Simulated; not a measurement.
Computed with an electronic-structure code, DFT PBE, scalar-relativistic, plane waves, PAW. All cells share a 420 eV cutoff and Γ-centred k meshes spaced at most about 0.3 Å⁻¹ (about 0.25 or finer for metals, 2π included). No spin polarisation.

All energies are static (0 K, no zero-point motion).

Two relaxed structures of Ir₂Se₂S:

A. Space group I4/mmm (No. 139), tetragonal, a = 3.915 Å, c = 12.854 Å. Around Ir lie 4 Se at 2.48 Å and 4 Ir at 2.77 Å; around Se lie 4 Ir at 2.48 Å and 4 S at 3.24 Å; S is surrounded by 8 Se at 3.24 Å (long contacts).

B. Space group R-3m (No. 166), trigonal, a = 4.132 Å, c = 22.277 Å. Ir is surrounded by 1 Se at 2.31 Å, 3 S at 2.46 Å and 3 Ir at 2.69 Å; around Se lie 1 Ir at 2.31 Å and 3 Se at 2.85 Å; S has 6 Ir at 2.46 Å.

Question: Which would you expect to be lower, and how large is the difference?

Answer: B is lower, by 67 meV/atom. A has space group I4/mmm (No. 139), 19.7 Å³/atom and no gap on its mesh; B has space group R-3m (No. 166), 22.0 Å³/atom and no gap. Even the lower one lies +0.29 eV/atom against the reference forms of the elements (uncorrected), so neither is stable at this level. Both come from invented guesses. The lowest form computed isn't among them: it has space group Cc (No. 9), 20.9 Å³/atom and lies 0.38 eV/atom below the best shown.

Weakly bound directions are ill-defined at this level, which has no dispersion term (I4/mmm), and this can change margins and order among such cells. These runs have no spin–orbit coupling, which can matter for Ir. Cells relaxed within their symmetry can be saddle points. Some candidate types were left out of the draw beforehand, so a known form may be missing.
